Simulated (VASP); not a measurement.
InP: single point with r2SCAN

InP:

```xyz
2
Lattice="-0.0368 2.9170 2.9170 2.9170 -0.0368 2.9170 2.9170 2.9170 -0.0368" Properties=species:S:1:pos:R:3 pbc="T T T"
In   -0.0068   -0.0068   -0.0068
P     1.4561    1.4561    1.4561
```

The cell was built by a generator and needn't be a form met in nature.

The cell isn't the ideal one: shear_111 strain -1.9%.

```json
{
 "Program": "VASP 6.6.1",
 "Task": "single point",
 "Functional": "r2SCAN",
 "Potentials or basis": "VASP PAW PBE potentials, release 64 (In_d, P)",
 "Cutoff": "520 eV",
 "k mesh": "8 × 8 × 8",
 "Occupations": "gaussian, width 0.01 eV",
 "Spin": "no spin polarisation"
}
```

- Pressure: 1.2 GPa
- Largest force: 0.009 eV/Å
- Band gap on the k mesh: 1.05 eV, direct

Forces in eV/Å, atoms in the order of the input:
```
In   0.005  0.005  0.005
P   -0.005 -0.005 -0.005
```

Stress tensor (GPa, compression positive):
```
1.19 0.56 0.56
0.56 1.19 0.56
0.56 0.56 1.19
```

Levels at points of the mesh, in eV from the valence-band top:
| k point | band 7 | band 8 | band 9 | band 10 | band 11 | band 12 |
| --- | --- | --- | --- | --- | --- | --- |
| (0.00, 0.00, 0.00) | -0.13 | -0.13 | 0.00 | 1.05 | 4.29 | 4.29 |
| (0.50, 0.00, 0.00) | -5.96 | -1.11 | -1.01 | 1.82 | 5.09 | 5.13 |
| (0.50, 0.50, 0.00) | -5.94 | -2.55 | -2.41 | 1.91 | 2.49 | 9.71 |
| (0.50, 0.50, 0.50) | -5.88 | -1.16 | -1.16 | 1.59 | 4.97 | 4.97 |

It took 2.2 min on 1 thread of Intel(R) Xeon(R) Platinum 8488C (Sapphire Rapids), with other jobs on the host, peak memory 0.22 GiB.

Caveat: the PAW data sets were made with another functional, which shifts forces and pressure a little; spin-orbit coupling is left out, which moves the levels of the heavy elements.
